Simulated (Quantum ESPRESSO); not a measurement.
# H on fcc sites of Pt(111): a series in the coverage, part 7 of 9

Aim: how the results for H on fcc sites of Pt(111) change with the coverage.

Quantum ESPRESSO 7.5; plane-wave DFT, PBE, GBRV ultrasoft pseudopotentials.

So far. Step 7 (Relaxing the ions, 0.1111 ML): The relaxation lowers the energy by 3 meV an atom. On the free atoms the largest force ends at 0.031 eV/Å. Step 8 (Self-consistent run, 0.1111 ML): Inside the slab this potential holds the local part of the pseudopotentials, which can be repulsive at the nuclei; only its value in the vacuum has a meaning of its own.

## Step 9: Relaxing the ions, 0.75 ML

System of this step: Pt(111), 3 layers, 4 sites a cell, 3 H on fcc sites. The cell holds 15 atoms: 12 Pt and 3 H. Its edges and angles: a = 5.608 Å, b = 5.608 Å, c = 19.526 Å, α = 90.0°, β = 90.0°, γ = 60.0°. It derives from Pt. Vacuum lies along c.

m7.relax.in

```
&control
  prefix = 'm7.relax'
  outdir = './out'
  pseudo_dir = './pseudo'
  nstep = 70
  forc_conv_thr = 0.0015
  calculation = 'relax'
/
&system
  ibrav = 0
  nat = 15
  ntyp = 2
  ecutwfc = 40
  ecutrho = 200
  occupations = 'smearing'
  smearing = 'mv'
  degauss = 0.02
/
&electrons
  conv_thr = 1e-07
  mixing_beta = 0.3
  electron_maxstep = 120
  mixing_mode = 'local-TF'
/
&ions
/
ATOMIC_SPECIES
  Pt  195.0840  pt_pbe_v1.4.uspp.F.UPF
  H   1.0080  h_pbe_v1.4.uspp.F.UPF
CELL_PARAMETERS angstrom
  5.60837119019761 0.00000000000000 0.00000000000000
  2.80418559509881 4.85699192456390 0.00000000000000
  0.00000000000000 0.00000000000000 19.52612243497535
ATOMIC_POSITIONS crystal
  Pt  0.000000000000 0.500000000000 0.362675081000 0 0 0
  Pt  0.500000000000 0.000000000000 0.362675081000 0 0 0
  Pt  0.500000000000 0.500000000000 0.362675081000 0 0 0
  Pt  0.000000000000 0.000000000000 0.362675081000 0 0 0
  Pt  0.166666666700 0.666666666700 0.479933792160 0 0 0
  Pt  0.666666666700 0.166666666700 0.479933792160 0 0 0
  Pt  0.666666666700 0.666666666700 0.479933792160 0 0 0
  Pt  0.166666666700 0.166666666700 0.479933792160 0 0 0
  Pt  0.833333333300 0.333333333300 0.597192503320
  Pt  0.333333333300 0.833333333300 0.597192503320
  Pt  0.333333333300 0.333333333300 0.597192503320
  Pt  0.833333333300 0.833333333300 0.597192503320
  H   0.000000000000 0.500000000000 0.637324919000
  H   0.500000000000 0.000000000000 0.637324919000
  H   0.500000000000 0.500000000000 0.637324919000
K_POINTS automatic
  5 5 1 0 0 0
```

Run with:

```console
OMP_NUM_THREADS=1 mpirun -n 16 pw.x -nk 2 -in m7.relax.in > m7.relax.out
```

What it wrote:

```text
[banner, memory and clock lines left out]
Program PWSCF v.7.5 starts
[...]
Message from routine setup:
[...]
number of electrons       =       195.00
     number of Kohn-Sham states=          118
     kinetic-energy cutoff     =      40.0000  Ry
     charge density cutoff     =     200.0000  Ry
[...]
number of k points=     5  Marzari-Vanderbilt smearing, width (Ry)=  0.0200
[...]
Dense  grid:   171257 G-vectors     FFT dimensions: (  48,  48, 180)
[...]
negative rho (up, down):  2.262E+00 0.000E+00
     Starting wfcs are  147 randomized atomic wfcs
[...]
negative rho (up, down):  2.159E+00 0.000E+00
[...]
estimated scf accuracy    <      24.69080508 Ry
[...]
negative rho (up, down):  2.098E+00 0.000E+00
[...]
estimated scf accuracy    <       7.66894231 Ry
[...]
negative rho (up, down):  2.111E+00 0.000E+00
[...]
estimated scf accuracy    <       0.78154110 Ry
[...]
negative rho (up, down):  2.131E+00 0.000E+00
[...]
estimated scf accuracy    <       0.04598849 Ry
[...]
negative rho (up, down):  2.194E+00 0.000E+00
[...]
estimated scf accuracy    <       0.02079652 Ry
[...]
negative rho (up, down):  2.202E+00 0.000E+00
[...]
estimated scf accuracy    <       0.01350401 Ry
[...]
negative rho (up, down):  2.185E+00 0.000E+00
[...]
estimated scf accuracy    <       0.01084171 Ry
[...]
negative rho (up, down):  2.168E+00 0.000E+00
[...]
estimated scf accuracy    <       0.00855131 Ry
[...]
negative rho (up, down):  2.151E+00 0.000E+00
[...]
estimated scf accuracy    <       0.00534796 Ry
[...]
negative rho (up, down):  2.108E+00 0.000E+00
[...]
estimated scf accuracy    <       0.00303759 Ry
[...]
negative rho (up, down):  2.091E+00 0.000E+00
[...]
estimated scf accuracy    <       0.00025893 Ry
[...]
negative rho (up, down):  2.092E+00 0.000E+00
[...]
estimated scf accuracy    <       0.00007706 Ry
[...]
negative rho (up, down):  2.089E+00 0.000E+00
[...]
estimated scf accuracy    <       0.00002882 Ry
[...]
negative rho (up, down):  2.089E+00 0.000E+00
[...]
estimated scf accuracy    <       0.00000384 Ry
[...]
negative rho (up, down):  2.090E+00 0.000E+00
[...]
estimated scf accuracy    <       0.00000187 Ry
[...]
negative rho (up, down):  2.089E+00 0.000E+00
[...]
estimated scf accuracy    <       0.00000053 Ry
[...]
negative rho (up, down):  2.089E+00 0.000E+00
[...]
estimated scf accuracy    <       0.00000012 Ry
[...]
negative rho (up, down):  2.089E+00 0.000E+00
[...]
the Fermi energy is     4.0317 ev
!    total energy              =   -2531.52431492 Ry
     estimated scf accuracy    <       0.00000006 Ry
     smearing contrib. (-TS)   =       0.00447143 Ry
     internal energy E=F+TS    =   -2531.52878635 Ry
[...]
one-electron contribution =  -13313.91534671 Ry
     hartree contribution      =    6704.79854335 Ry
     xc contribution           =    -684.53147052 Ry
     ewald contribution        =    4762.11948753 Ry
     convergence has been achieved in  18 iterations
     negative rho (up, down):  2.089E+00 0.000E+00
[...]
Total force =     0.071151     Total SCF correction =     0.000398
[...]
negative rho (up, down):  2.086E+00 0.000E+00
[...]
negative rho (up, down):  2.085E+00 0.000E+00
[...]
estimated scf accuracy    <       0.00133122 Ry
[...]
negative rho (up, down):  2.085E+00 0.000E+00
[...]
estimated scf accuracy    <       0.00015522 Ry
[...]
negative rho (up, down):  2.085E+00 0.000E+00
[...]
estimated scf accuracy    <       0.00006455 Ry
[...]
negative rho (up, down):  2.085E+00 0.000E+00
[...]
estimated scf accuracy    <       0.00000361 Ry
[...]
negative rho (up, down):  2.085E+00 0.000E+00
[...]
estimated scf accuracy    <       0.00000076 Ry
[...]
negative rho (up, down):  2.085E+00 0.000E+00
[...]
estimated scf accuracy    <       0.00000028 Ry
[...]
negative rho (up, down):  2.085E+00 0.000E+00
[...]
the Fermi energy is     4.0322 ev
!    total energy              =   -2531.52852440 Ry
     estimated scf accuracy    <       0.00000006 Ry
     smearing contrib. (-TS)   =       0.00446624 Ry
     internal energy E=F+TS    =   -2531.53299064 Ry
[...]
one-electron contribution =  -13314.96335521 Ry
     hartree contribution      =    6705.33657404 Ry
     xc contribution           =    -684.51010595 Ry
     ewald contribution        =    4762.60389647 Ry
     convergence has been achieved in   7 iterations
     negative rho (up, down):  2.085E+00 0.000E+00
[...]
Total force =     0.048590     Total SCF correction =     0.001042
[...]
negative rho (up, down):  2.090E+00 0.000E+00
[...]
negative rho (up, down):  2.090E+00 0.000E+00
[...]
estimated scf accuracy    <       0.00062449 Ry
[...]
negative rho (up, down):  2.090E+00 0.000E+00
[...]
estimated scf accuracy    <       0.00010871 Ry
[...]
negative rho (up, down):  2.090E+00 0.000E+00
[...]
estimated scf accuracy    <       0.00005160 Ry
[...]
negative rho (up, down):  2.090E+00 0.000E+00
[...]
estimated scf accuracy    <       0.00000183 Ry
[...]
negative rho (up, down):  2.090E+00 0.000E+00
[...]
estimated scf accuracy    <       0.00000060 Ry
[...]
negative rho (up, down):  2.090E+00 0.000E+00
[...]
estimated scf accuracy    <       0.00000018 Ry
[...]
negative rho (up, down):  2.090E+00 0.000E+00
[...]
estimated scf accuracy    <       0.00000004 Ry
[...]
negative rho (up, down):  2.090E+00 0.000E+00
[...]
estimated scf accuracy    <       0.00000002 Ry
[...]
negative rho (up, down):  2.090E+00 0.000E+00
[...]
the Fermi energy is     4.0361 ev
!    total energy              =   -2531.53148000 Ry
     estimated scf accuracy    <          6.8E-09 Ry
     smearing contrib. (-TS)   =       0.00451157 Ry
     internal energy E=F+TS    =   -2531.53599157 Ry
[...]
one-electron contribution =  -13310.95662388 Ry
     hartree contribution      =    6703.33489881 Ry
     xc contribution           =    -684.48548305 Ry
     ewald contribution        =    4760.57121655 Ry
     convergence has been achieved in   9 iterations
     negative rho (up, down):  2.090E+00 0.000E+00
[...]
Total force =     0.032912     Total SCF correction =     0.000310
[...]
negative rho (up, down):  2.098E+00 0.000E+00
[...]
negative rho (up, down):  2.098E+00 0.000E+00
[...]
estimated scf accuracy    <       0.00034570 Ry
[...]
estimated scf accuracy    <       0.00000025 Ry
[...]
negative rho (up, down):  2.101E+00 0.000E+00
[...]
estimated scf accuracy    <       0.00000013 Ry
[...]
negative rho (up, down):  2.100E+00 0.000E+00
[...]
estimated scf accuracy    <       0.00000003 Ry
[...]
negative rho (up, down):  2.100E+00 0.000E+00
[...]
estimated scf accuracy    <       0.00000002 Ry
[...]
negative rho (up, down):  2.100E+00 0.000E+00
[...]
the Fermi energy is     4.0394 ev
!    total energy              =   -2531.53572536 Ry
     estimated scf accuracy    <          5.8E-09 Ry
     smearing contrib. (-TS)   =       0.00487097 Ry
     internal energy E=F+TS    =   -2531.54059633 Ry
[...]
one-electron contribution =  -13272.02925409 Ry
     hartree contribution      =    6683.92052710 Ry
     xc contribution           =    -684.40764937 Ry
     ewald contribution        =    4740.97578002 Ry
     convergence has been achieved in  12 iterations
     negative rho (up, down):  2.100E+00 0.000E+00
[...]
Total force =     0.036578     Total SCF correction =     0.000176
[...]
negative rho (up, down):  2.097E+00 0.000E+00
[...]
negative rho (up, down):  2.096E+00 0.000E+00
[...]
estimated scf accuracy    <       0.01375939 Ry
[...]
negative rho (up, down):  2.097E+00 0.000E+00
[...]
estimated scf accuracy    <       0.00176510 Ry
[...]
negative rho (up, down):  2.097E+00 0.000E+00
[...]
estimated scf accuracy    <       0.00069426 Ry
[...]
negative rho (up, down):  2.097E+00 0.000E+00
[...]
estimated scf accuracy    <       0.00007736 Ry
[...]
negative rho (up, down):  2.097E+00 0.000E+00
[...]
estimated scf accuracy    <       0.00002524 Ry
[...]
negative rho (up, down):  2.097E+00 0.000E+00
[...]
estimated scf accuracy    <       0.00000807 Ry
[...]
negative rho (up, down):  2.097E+00 0.000E+00
[...]
estimated scf accuracy    <       0.00000322 Ry
[...]
negative rho (up, down):  2.097E+00 0.000E+00
[...]
estimated scf accuracy    <       0.00000084 Ry
[...]
negative rho (up, down):  2.097E+00 0.000E+00
[...]
estimated scf accuracy    <       0.00000041 Ry
[...]
negative rho (up, down):  2.097E+00 0.000E+00
[...]
estimated scf accuracy    <       0.00000017 Ry
[...]
negative rho (up, down):  2.097E+00 0.000E+00
[...]
estimated scf accuracy    <       0.00000005 Ry
[...]
negative rho (up, down):  2.097E+00 0.000E+00
[...]
estimated scf accuracy    <       0.00000003 Ry
[...]
negative rho (up, down):  2.097E+00 0.000E+00
[...]
the Fermi energy is     4.0383 ev
!    total energy              =   -2531.53783232 Ry
     estimated scf accuracy    <          1.7E-09 Ry
     smearing contrib. (-TS)   =       0.00522758 Ry
     internal energy E=F+TS    =   -2531.54305990 Ry
[...]
one-electron contribution =  -13228.36519068 Ry
     hartree contribution      =    6662.13513510 Ry
     xc contribution           =    -684.35118734 Ry
     ewald contribution        =    4719.03818301 Ry
     convergence has been achieved in  13 iterations
     negative rho (up, down):  2.097E+00 0.000E+00
[...]
Total force =     0.038255     Total SCF correction =     0.000076
[...]
negative rho (up, down):  2.089E+00 0.000E+00
[...]
negative rho (up, down):  2.089E+00 0.000E+00
[...]
estimated scf accuracy    <       0.03795022 Ry
[...]
negative rho (up, down):  2.089E+00 0.000E+00
[...]
estimated scf accuracy    <       0.00405917 Ry
[...]
negative rho (up, down):  2.090E+00 0.000E+00
[...]
estimated scf accuracy    <       0.00160525 Ry
[...]
negative rho (up, down):  2.090E+00 0.000E+00
[...]
estimated scf accuracy    <       0.00018944 Ry
[...]
negative rho (up, down):  2.090E+00 0.000E+00
[...]
estimated scf accuracy    <       0.00005432 Ry
[...]
negative rho (up, down):  2.090E+00 0.000E+00
[...]
estimated scf accuracy    <       0.00001967 Ry
[...]
negative rho (up, down):  2.090E+00 0.000E+00
[...]
estimated scf accuracy    <       0.00000716 Ry
[...]
negative rho (up, down):  2.089E+00 0.000E+00
[...]
estimated scf accuracy    <       0.00000241 Ry
[...]
negative rho (up, down):  2.089E+00 0.000E+00
[...]
estimated scf accuracy    <       0.00000103 Ry
[...]
negative rho (up, down):  2.089E+00 0.000E+00
[...]
estimated scf accuracy    <       0.00000046 Ry
[...]
negative rho (up, down):  2.089E+00 0.000E+00
[...]
estimated scf accuracy    <       0.00000012 Ry
[...]
negative rho (up, down):  2.089E+00 0.000E+00
[...]
estimated scf accuracy    <       0.00000009 Ry
[...]
negative rho (up, down):  2.089E+00 0.000E+00
[...]
the Fermi energy is     4.0347 ev
!    total energy              =   -2531.53998300 Ry
     estimated scf accuracy    <          4.4E-09 Ry
     smearing contrib. (-TS)   =       0.00565960 Ry
     internal energy E=F+TS    =   -2531.54564260 Ry
[...]
one-electron contribution =  -13166.72799511 Ry
     hartree contribution      =    6631.37492053 Ry
     xc contribution           =    -684.28737915 Ry
     ewald contribution        =    4688.09481113 Ry
     convergence has been achieved in  13 iterations
     negative rho (up, down):  2.089E+00 0.000E+00
[...]
Total force =     0.027861     Total SCF correction =     0.000142
[...]
negative rho (up, down):  2.083E+00 0.000E+00
[...]
negative rho (up, down):  2.083E+00 0.000E+00
[...]
estimated scf accuracy    <       0.02522099 Ry
[...]
negative rho (up, down):  2.083E+00 0.000E+00
[...]
estimated scf accuracy    <       0.00225953 Ry
[...]
negative rho (up, down):  2.084E+00 0.000E+00
[...]
estimated scf accuracy    <       0.00090635 Ry
[...]
negative rho (up, down):  2.084E+00 0.000E+00
[...]
estimated scf accuracy    <       0.00011513 Ry
[...]
negative rho (up, down):  2.084E+00 0.000E+00
[...]
estimated scf accuracy    <       0.00003018 Ry
[...]
negative rho (up, down):  2.084E+00 0.000E+00
[...]
estimated scf accuracy    <       0.00001173 Ry
[...]
negative rho (up, down):  2.084E+00 0.000E+00
[...]
estimated scf accuracy    <       0.00000394 Ry
[...]
negative rho (up, down):  2.084E+00 0.000E+00
[...]
estimated scf accuracy    <       0.00000156 Ry
[...]
negative rho (up, down):  2.084E+00 0.000E+00
[...]
estimated scf accuracy    <       0.00000057 Ry
[...]
negative rho (up, down):  2.084E+00 0.000E+00
[...]
estimated scf accuracy    <       0.00000026 Ry
[...]
negative rho (up, down):  2.084E+00 0.000E+00
[...]
estimated scf accuracy    <       0.00000007 Ry
[...]
negative rho (up, down):  2.084E+00 0.000E+00
[...]
estimated scf accuracy    <       0.00000005 Ry
[...]
negative rho (up, down):  2.084E+00 0.000E+00
[...]
the Fermi energy is     4.0305 ev
!    total energy              =   -2531.54097301 Ry
     estimated scf accuracy    <          4.4E-09 Ry
     smearing contrib. (-TS)   =       0.00589903 Ry
     internal energy E=F+TS    =   -2531.54687204 Ry
[...]
one-electron contribution =  -13123.97204621 Ry
     hartree contribution      =    6610.02882302 Ry
     xc contribution           =    -684.25749122 Ry
     ewald contribution        =    4666.65384237 Ry
     convergence has been achieved in  13 iterations
     negative rho (up, down):  2.084E+00 0.000E+00
[...]
Total force =     0.012230     Total SCF correction =     0.000100
[...]
negative rho (up, down):  2.081E+00 0.000E+00
[...]
negative rho (up, down):  2.081E+00 0.000E+00
[...]
estimated scf accuracy    <       0.00355330 Ry
[...]
negative rho (up, down):  2.081E+00 0.000E+00
[...]
estimated scf accuracy    <       0.00024133 Ry
[...]
negative rho (up, down):  2.081E+00 0.000E+00
[...]
estimated scf accuracy    <       0.00010773 Ry
[...]
negative rho (up, down):  2.081E+00 0.000E+00
[...]
```

Elapsed: 4.6 min, on 16 MPI ranks of Arm Neoverse V2, shared host; peak memory 1.8 GiB; 74 min of CPU time.

Step by step:

| step | energy less that of the first step (eV) | largest force (eV/Å) |
| --- | --- | --- |
| 1 | 0.0000 | 0.8034 |
| 2 | -0.0573 | 0.5740 |
| 3 | -0.0975 | 0.4600 |
| 4 | -0.1295 | 0.3216 |
| 5 | -0.1552 | 0.4761 |
| 6 | -0.1839 | 0.5302 |
| 7 | -0.2132 | 0.3712 |
| 8 | -0.2266 | 0.1821 |
| 9 | -0.2293 | 0.1122 |
| 10 | -0.2300 | 0.0768 |
| 11 | -0.2305 | 0.0462 |
| 12 | -0.2308 | 0.0246 |

The atoms that moved most (Å):

| atom | dx | dy | dz | length |
| --- | --- | --- | --- | --- |
| H14 | 0.000 | -0.027 | 0.202 | 0.204 |
| H13 | -0.023 | 0.014 | 0.202 | 0.204 |
| H15 | 0.023 | 0.014 | 0.202 | 0.204 |
| Pt11 | 0.000 | 0.000 | 0.123 | 0.123 |
| Pt10 | -0.023 | 0.013 | 0.058 | 0.064 |
| Pt9 | 0.000 | -0.026 | 0.058 | 0.064 |
| Pt12 | 0.023 | 0.013 | 0.058 | 0.064 |

The relaxation lowers the energy by 15 meV an atom. On the free atoms the largest force ends at 0.025 eV/Å.

Read from the output:

```
free energy  : -34443.3738 eV
Fermi energy : 4.024 eV
```

[end of part 7 of 9]

[Logs are printed without paths, hosts, clocks, repeated set-up lines and the standing remarks that a program may print on its own settings, such as how far it seeks lower states.]

[Hosts, paths, dates, database ids (printed as entryN), source tags and the programs' standing remarks are cut or masked in the printed files.]

[Maps of the electrostatic potential energy from the unnamed code leave out the sawtooth potential of an applied field or a dipole correction, so their vacuum need not be flat; planar profiles and work functions include it.]
